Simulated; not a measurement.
Input of a run:

Contents of input.yaml:

```yaml
crystal:
  lattice:
    - [2.9485508, 0.0, 0.0]
    - [-1.4742754, 2.5535199, 0.0]
    - [0.0, 0.0, 5.81008227]
  atoms:
    - { symbol: Zr, position: [0.0, 0.0, 0.38862889] }
    - { symbol: As, position: [0.0, 0.0, 0.98608461] }
hamiltonian:
  xc: lda
  pseudopotentials: { kind: paw }
kpoints:
  mp_grid: { grid: [10, 10, 5] }
  band_path:
    path:
      - [[0.0, 0.0, 0.0], [0.5, 0.0, 0.0], [0.3333333333, 0.3333333333, 0.0], [0.0, 0.0, 0.0], [0.0, 0.0, 0.5], [0.5, 0.0, 0.5], [0.3333333333, 0.3333333333, 0.5], [0.0, 0.0, 0.5]]
      - [[0.5, 0.0, 0.5], [0.5, 0.0, 0.0]]
      - [[0.3333333333, 0.3333333333, 0.0], [0.3333333333, 0.3333333333, 0.5]]
    npoints: 14
scf:
  occupations: { method: fermi_dirac, width: 0.05 }
  n_extra_bands: 6
output:
  forces: true
  stress: true
  eigenvalues: true
  fatbands: true
```

Potentials or basis: built-in PAW.

Run with:

```console
$ dft run input.yaml --threads 2 --pin off --max-ram 5632MiB --backend cpu --events-out ev --progress --plain --runs-dir out
```

Task: What does it give for the largest force?

Result: 4.511 eV/Å.

Task: Estimate the pressure.

Result: 9.9 GPa.

Task: What does it give for the band gap on the k mesh?

Result: None (metal or under the smearing width).

Stress tensor (GPa, compression positive):
```
 3.56  0.00  0.00
 0.00  3.56  0.00
 0.00  0.00 22.63
```

Caveat: the PAW data sets come from PBE, with cores solved anew for the run's functional, which leaves a small shift of forces and pressure; forces of over 1 eV/Å show positions far from the minimum, so gaps and moduli don't describe the material at rest.

Time and hardware: the LDA band structure behind this (2 atoms in its input) needed 6.3 s of wall time on 2 threads of Arm Neoverse V1, with a peak memory of 0.34 GiB. The host was shared, and the program was a development build.
